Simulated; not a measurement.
Crystal: GeSe.

```xyz
2
Lattice="0.0000 3.1738 3.1738 3.1738 0.0000 3.1738 3.1738 3.1738 0.0000" Properties=species:S:1:pos:R:3 pbc="T T T"
Ge    0.0000    0.0000    0.0000
Se    4.7607    4.7607    4.7607
```

The cell was built by a generator and needn't be a form met in nature.

| Item | Value |
| --- | --- |
| Program | unnamed code |
| Task | relaxation of cell and atoms |
| Functional | B3LYP |
| Potentials or basis | built-in PAW |
| Cutoff | 420 eV (not typed: the program's choice for these potentials) |
| k mesh | 4 × 4 × 4 |
| Occupations | fermi-dirac, width 0.05 eV |
| Spin | no spin polarisation |

At the start: volume 31.97 Å³/atom.

Q: How do energy, volume and symmetry change on relaxing?

A: It ends after 4 steps and the volume is 33.14 Å³/atom (+3.6 %); space group F-43m (No. 216, to 0.05 Å).

The path:
| step | energy change (eV) | largest force (eV/Å) | volume (Å³) |
| --- | --- | --- | --- |
| 1 | 0.0000 | 0.0000 | 63.94 |
| 2 | -0.0081 | 0.0000 | 66.98 |
| 3 | -0.0091 | 0.0000 | 66.27 |
| 4 | -0.0094 | 0.0000 | 66.27 |

Final structure:
```
CELL_PARAMETERS angstrom
0.00000 3.21195 3.21195
3.21195 0.00000 3.21195
3.21195 3.21195 0.00000
ATOMIC_POSITIONS crystal
Ge 0.00000 0.00000 0.00000
Se 0.75000 0.75000 0.75000
```

Caveat: the k mesh is coarse (spacing up to 0.43 Å⁻¹), so the values aren't converged, least of all with exact exchange; the plane-wave basis is chosen anew once the cell has moved, so the energies of steps on either side of that aren't comparable; the PAW data sets come from PBE, with cores solved anew for the run's functional, which leaves a small shift of forces and pressure.

A run of the B3LYP cell relaxation behind this (2 atoms in its input) took 37 s of wall time on 2 threads of Arm Neoverse V2, with a peak memory of 0.87 GiB. Command: `dft run input.yaml --threads 2 --pin off --max-ram 5632MiB --backend cpu --events-out ev --progress --plain --runs-dir out`. The host was shared with other jobs. The program was a development build.
